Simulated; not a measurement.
Structure: a MoS2 bilayer, stacking AB, at its r2SCAN+rVV10 minimum. The sheet's in-plane cell has a = 3.173 Å, b = 3.173 Å (γ = 120.0°), and its outermost atoms lie 9.33 Å apart along the normal. Around Mo lie 6 S at 2.40 Å; around S lie 3 Mo at 2.40 Å.

```xyz
6
Lattice="3.1734 0.0000 0.0000 -1.5867 2.7482 0.0000 0.0000 0.0000 43.3800" Properties=species:S:1:pos:R:3 pbc="T T F"
Mo    0.0000    1.8321   10.8920
S     1.5867    0.9161   12.4470
S     1.5867    0.9161    9.3364
Mo    1.5867    0.9161   17.1083
S     0.0000    0.0000   18.6634
S     0.0000    0.0000   15.5527
```
The sheet repeats along a and b alone.

3 runs of a plane-wave code on this cell differ in the functional (and in the settings that go with it). Levels are in eV from each run's valence top; v1 is the last filled band, c1 the first empty one.

Run A, mean stress -7.1 N/m (compression positive):

| point | v4 | v3 | v2 | v1 | c1 | c2 |
| --- | --- | --- | --- | --- | --- | --- |
| Γ | -1.97 | -1.75 | -0.67 | 0.00 | 2.27 | 2.27 |
| M | -1.49 | -1.38 | -1.16 | -1.07 | 1.75 | 1.81 |
| K | -2.64 | -2.53 | -0.54 | -0.48 | 1.16 | 1.21 |

Run B, mean stress -0.8 N/m (compression positive):

| point | v4 | v3 | v2 | v1 | c1 | c2 |
| --- | --- | --- | --- | --- | --- | --- |
| Γ | -2.16 | -1.97 | -0.68 | 0.00 | 2.99 | 2.99 |
| M | -1.70 | -1.60 | -1.26 | -1.16 | 2.42 | 2.47 |
| K | -2.97 | -2.87 | -0.53 | -0.47 | 1.71 | 1.76 |

Run C, mean stress +1.4 N/m (compression positive):

| point | v4 | v3 | v2 | v1 | c1 | c2 |
| --- | --- | --- | --- | --- | --- | --- |
| Γ | -2.10 | -1.86 | -0.65 | 0.00 | 2.44 | 2.44 |
| M | -1.63 | -1.53 | -1.19 | -1.10 | 1.89 | 1.95 |
| K | -2.82 | -2.72 | -0.54 | -0.48 | 1.26 | 1.31 |

Question: Match the runs to LDA, r2SCAN, r2SCANh.

Answer: A is LDA, B is r2SCANh, C is r2SCAN. In order of the gap: LDA 1.16, r2SCAN 1.26, r2SCANh 1.71 eV.

No spin polarisation. The prototype was imposed, so other structures may be more stable.

The runs are scalar-relativistic, without spin-orbit coupling.

The stress of a hybrid is loosely converged in these runs.

The meshes of the hybrids are coarse, so their gaps aren't converged to the digits shown.

For some runs the program warns that the potential is rough where the density is thin, which bears on empty states near the vacuum.

Cost: 6 timed runs behind this (inputs of 6 atoms) took 4.6 s to 2.5 min of wall time each (median 21 s), on 4 threads of Intel Xeon 6975P-C (Granite Rapids). For example: LDA single point, 4.6 s; r2SCAN single point, 12 s; r2SCAN+rVV10 relaxation, 93 s; r2SCANh single point, 2.5 min. Launch command: `dft run input.yaml --threads 4 --pin off --max-ram 5529MiB --backend cpu --events-out ev --progress --plain --runs-dir out`. This isn't a like-for-like benchmark. The hosts were shared, so the times are rough. The program was a development build.
